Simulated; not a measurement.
The system is RuCl2.

```xyz
6
Lattice="6.2708 0.0000 0.0000 0.0000 3.8441 0.0000 -0.0031 0.0000 4.4216" Properties=species:S:1:pos:R:3 pbc="T T T"
Ru    0.0000    0.0000    0.0000
Ru    3.1354    1.9221    0.0000
Cl    4.3128    0.0000    1.2774
Cl    1.1774    1.9221    1.2774
Cl    1.9549    0.0000    3.1442
Cl    5.0903    1.9221    3.1442
```

The cell comes from a database or a generator and needn't be the stable form of this composition.

The cell isn't the ideal one: another cell of the same crystal, with 6 atoms.

Base run:

```yaml
Program: an electronic-structure code
Functional: PBE
Potentials_or_basis: built-in PAW
Cutoff: 420 eV
Density_cutoff: 1680 eV
k_mesh: 3 × 5 × 4
Occupations: gaussian, width 0.05 eV
Spin: collinear spin, antiferromagnetic start
Starting_moments: "[1.0, -1.0, 0.0, 0.0, 0.0, 0.0] μB"
Hubbard_terms: Ru d U = 3 eV
```

Its results: band gap on the k mesh 1.79 eV; pressure 2.4 GPa; net moment 0.00 μB per cell; largest force 2.329 eV/Å.

Problem. The run is repeated on the same cell with these changes: functional from PBE to r2SCAN; cutoff from 420 eV to 500 eV; density cutoff from 1680 eV to 2000 eV. What comes out?

Solution. Band gap on the k mesh 2.41 eV; pressure 4.3 GPa; net moment 0.00 μB per cell; largest force 2.292 eV/Å.

r2SCAN gives the wider gap, since meta-GGAs in the generalised Kohn-Sham scheme recover part of the derivative discontinuity.

Caveats: the magnetic or orbital state may not be the lowest; odd divisions of the mesh miss points on the zone boundary, where band edges often lie, so the gap on the mesh can be too wide; forces of over 1 eV/Å show positions far from the minimum, so gaps and moduli don't describe the material at rest; the PAW data sets come from PBE, with cores solved anew for the run's functional, which leaves a small shift of forces and pressure (some runs).

A k mesh can miss the band edges.

Not every run made on this cell is shown here.

Wall-clock times with 6 atoms in the input: PBE+U single point, 98 s; r2SCAN+U single point, 8.7 min. They ran on 2 threads of Arm Neoverse V2. Launch command: `dft run input.yaml --threads 2 --pin off --max-ram 5632MiB --backend cpu --events-out ev --progress --plain --runs-dir out`. The times give a sense of scale, and aren't a controlled comparison. The hosts were shared, so the times are rough. The program was a development build.
